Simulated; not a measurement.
# Ca started on a Sn site in rutile SnO2, 72 atoms, charge −1

These are results of DFT, PBEsol, PAW, plane waves, not measurements.

Command:

```sh
dft run in.yaml --threads 8 --pin off --max-ram 118750MiB --runs-dir r --events-out ev --progress --plain --backend cuda --devices 0,
```

The input less its lattice and atoms (starting moments on atoms near the defect: 1 μB in all):

```yaml
crystal:
  symmetry: { detect: false }
kpoints:
  mp_grid: { grid: [1, 1, 1], shift: [0.25, 0.25, 0.25] }
hamiltonian:
  xc: pbesol
total_charge: -1
magnetization:
  spin_polarized: true
scf:
  occupations: { method: fermi_dirac, width: 0.01 }
relax:
  f_tol: 0.03
  max_steps: 80
  escape_saddle: false
  adjacent_minimum: "off"
output:
  forces: true
  eigenvalues: true
  populations: true
  charged_corrections: { epsilon: 12 }
```

Start:

```xyz
72
Lattice="9.5381 0.0000 0.0000 0.0000 9.5381 0.0000 0.0000 0.0000 9.6363" Properties=species:S:1:pos:R:3 pbc="T T T"
Sn    9.5034    9.5300    9.6233
Sn    0.0170    0.0212    3.2030
Sn    0.0096    9.5336    6.4391
Sn    9.5345    4.7519    0.0228
Sn    0.0220    4.7589    3.2211
Sn    0.0258    4.7718    6.4620
Sn    4.7583    9.4961    9.6345
Sn    4.7857    9.5272    3.2143
Sn    4.7852    9.4907    6.4098
Sn    4.7742    4.7504    0.0101
Sn    4.7928    4.7742    6.4120
Sn    2.3948    2.3391    1.6247
Sn    2.3899    2.3740    4.8112
Sn    2.3865    2.3564    8.0392
Sn    2.4406    7.1412    1.6315
Sn    2.3853    7.1380    4.8317
Sn    2.4027    7.1275    8.0143
Sn    7.1636    2.4142    1.6169
Sn    7.1023    2.3445    4.8260
Sn    7.1147    2.3766    7.9837
Sn    7.1505    7.1635    1.5754
Sn    7.1385    7.1638    4.8379
Sn    7.1298    7.1252    8.0453
Ca    4.7661    4.7410    3.1684
O     1.4560    1.4606    0.0248
O     1.4347    1.4775    3.2487
O     1.4542    1.4012    6.4256
O     1.4735    6.2360    9.5959
O     1.4512    6.2373    3.2419
O     1.4532    6.2623    6.4271
O     6.2238    1.4671    9.5921
O     6.2223    1.4269    3.2349
O     6.2624    1.4388    6.3974
O     6.2271    6.2464    9.5950
O     6.2303    6.2312    3.2221
O     6.2033    6.2273    6.4203
O     3.2850    3.3074    0.0102
O     3.3270    3.3101    3.2218
O     3.3129    3.2948    6.3897
O     3.3391    8.0378    9.6341
O     3.3030    8.0887    3.2089
O     3.3099    8.0481    6.4590
O     8.0601    3.3209    0.0214
O     8.0546    3.3139    3.2054
O     8.0325    3.2885    6.4398
O     8.0748    8.0331    9.5897
O     8.0688    8.0668    3.1774
O     8.0667    8.0363    6.4229
O     0.9253    3.8411    1.6198
O     0.9421    3.8592    4.8221
O     0.9467    3.8219    8.0265
O     0.8991    8.6186    1.5926
O     0.9459    8.6189    4.7990
O     0.9640    8.6012    8.0325
O     5.6397    3.8944    1.6085
O     5.7158    3.8224    4.8328
O     5.7106    3.8614    8.0547
O     5.7001    8.5984    1.5987
O     5.7141    8.6123    4.8384
O     5.6772    8.6660    8.0338
O     3.8665    0.9254    1.6385
O     3.8363    0.9063    4.8236
O     3.8512    0.8952    8.0235
O     3.8194    5.6928    1.6207
O     3.8622    5.6375    4.7949
O     3.8374    5.6684    8.0200
O     8.6398    0.9220    1.6442
O     8.6044    0.8925    4.8089
O     8.6324    0.9090    8.0299
O     8.6086    5.6907    1.6213
O     8.6215    5.7042    4.8023
O     8.5987    5.7270    8.0372
```

Steps:

| step | energy less the first (eV) | largest force component (eV/Å) |
| --- | --- | --- |
| start | 0.000 | 2.938 |
| 1 | -2.063 | 0.842 |
| 2 | -2.337 | 0.175 |
| 3 | -2.350 | 0.024 |
| 4 | -2.350 | 0.023 |

End:

```xyz
72
Lattice="9.5381 0.0000 0.0000 0.0000 9.5381 0.0000 0.0000 0.0000 9.6363" Properties=species:S:1:pos:R:3 pbc="T T T"
Sn    0.0005    9.5293    9.6343
Sn    0.0012    9.5292    3.2124
Sn    0.0004    9.5297    6.4271
Sn    0.0011    4.7615    9.6334
Sn    0.0003    4.7610    3.2125
Sn    9.5379    4.7605    6.4282
Sn    4.7703    9.5310    9.6337
Sn    4.7694    9.5307    3.2128
Sn    4.7688    9.5286    6.4283
Sn    4.7687    4.7600    9.6348
Sn    4.7696    4.7623    6.4277
Sn    2.3692    2.3618    1.6146
Sn    2.3698    2.3621    4.8128
Sn    2.3878    2.3792    8.0318
Sn    2.3869    7.1452    1.5900
Sn    2.3846    7.1434    4.8350
Sn    2.3856    7.1441    8.0313
Sn    7.1550    2.3780    1.5898
Sn    7.1526    2.3765    4.8353
Sn    7.1528    2.3769    8.0307
Sn    7.1684    7.1596    1.6132
Sn    7.1693    7.1597    4.8112
Sn    7.1510    7.1428    8.0297
Ca    4.7698    4.7595    3.2134
O     1.4553    1.4485    9.6330
O     1.4212    1.4135    3.2140
O     1.4554    1.4487    6.4298
O     1.4065    6.2595    9.6165
O     1.4609    6.2241    3.2118
O     1.4052    6.2593    6.4465
O     6.2675    1.3992    9.6163
O     6.2299    1.4545    3.2118
O     6.2670    1.3968    6.4460
O     6.2418    6.2360    9.6359
O     6.3144    6.3085    3.2125
O     6.2423    6.2366    6.4241
O     3.2956    3.2857    0.0016
O     3.2233    3.2130    3.2134
O     3.2965    3.2864    6.4255
O     3.2733    8.1241    9.6152
O     3.3086    8.0690    3.2135
O     3.2717    8.1219    6.4453
O     8.1344    3.2624    9.6143
O     8.0774    3.2980    3.2136
O     8.1331    3.2609    6.4458
O     8.0825    8.0730    9.6321
O     8.1169    8.1089    3.2121
O     8.0831    8.0736    6.4284
O     0.9065    3.8288    1.6016
O     0.9083    3.8297    4.8243
O     0.9454    3.8545    8.0302
O     0.9288    8.6042    1.5968
O     0.9276    8.6035    4.8278
O     0.9207    8.6105    8.0307
O     5.7471    3.7849    1.4564
O     5.7475    3.7848    4.9697
O     5.6972    3.8351    8.0307
O     5.7022    8.6233    1.6015
O     5.7028    8.6243    4.8242
O     5.6775    8.5868    8.0309
O     3.8364    0.8980    1.6010
O     3.8372    0.8989    4.8250
O     3.8619    0.9354    8.0304
O     3.7917    5.7371    1.4575
O     3.7918    5.7369    4.9681
O     3.8420    5.6874    8.0314
O     8.6116    0.9176    1.5976
O     8.6103    0.9171    4.8277
O     8.6173    0.9094    8.0309
O     8.6293    5.6917    1.6013
O     8.6317    5.6925    4.8243
O     8.5936    5.6676    8.0308
```

The calculation finished and met its thresholds.

Time: 9.6 s of wall time on one NVIDIA GB300 with 8 processor threads, on a host shared with other runs; peak host memory 2.1 GiB.

(1) How much energy did the relaxation gain, and which atom moved most?

The moment started at 1 μB and ended at 1.0 μB; no other spin state is shown. The one k point has no symmetry partners, which can distort the end along one axis.

Answers

(1) 2.35 eV in 4 steps, from a start with small random displacements; atom 55 (O) moved 0.22 Å, the median atom 0.04 Å (drift of the whole cell removed).
